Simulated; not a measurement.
An input (plane waves, PAW) for CdI2-type CrI2 that has something wrong with it:

```yaml
crystal:
  lattice:
    - [4.098842983853, -2.886747008687e-11, 0.0]
    - [-2.049421491902, 3.549702150155, 0.0]
    - [0.0, 0.0, 7.475707536]
  atoms:
    - { symbol: CRx, position: [0.0, 0.0, 0.0], spin: 4.0 }
    - { symbol: I, position: [0.3333333333333, 0.6666666666667, 0.2159676939] }
    - { symbol: I, position: [0.6666666666667, 0.3333333333333, 0.7840323061] }
basis:
  ecutwfc: 420
  ecutrho_ratio: 4
kpoints:
  mp_grid: { grid: [10, 10, 6] }
hamiltonian:
  xc: pbe
scf:
  occupations: { method: gaussian, width: 0.05 }
  max_iter: 50
output:
  forces: true
  stress: true
magnetization:
  spin_polarized: true
```

Launched as:
```sh
dft run input.yaml --threads 2 --pin off --max-ram 2662MiB --backend cpu --events-out ev --progress --plain --runs-dir out
```

Q: What is wrong with it?

A: An unknown element. Against the sound input: crystal.atoms[0].symbol: "Cr" → "CRx" (the cap on iterations is only a precaution).

What the program printed:

```
Error: YAML parse error: error: line 7 column 17: `CRx` is not an element symbol (H … Og, case-exact)
```

The input was refused before any iteration. Cost: 0.02 s on 2 threads of Arm Neoverse V2 (shared host), peak memory 0.02 GiB. The run before the change (PBE, 420 eV, 10×10×6 mesh) gave:

```tsv
run	P (GPa)	gap on the mesh (eV)	cell moment (μB)	largest force component (eV/Å)
sound	0.0	metal	4.00	0.003
```

The two runs also differ in their start: the sound one had the moments 4.07, 0.00, 0.00 μB typed, and went on from the state of an earlier run.

The start was a prototype's sites filled with these elements. The Crystallography Open Database lists the compound in space group Cmc21, so this is a trial structure.

Of that run: The run wasn't fully tested for a lower electronic state. The structure is built of weakly bound layers, and this functional has no dispersion term, so their spacing and all that hangs on it (volume, the soft elastic constants, low modes, dielectric constants) are poorly given. Compounds of this kind are often insulators, Mott or charge-transfer ones with an open 3d shell, so the metal found may come from the functional, which lacks a U or exact exchange, or from the structure. The moments were started parallel, and the real magnetic order may be another.
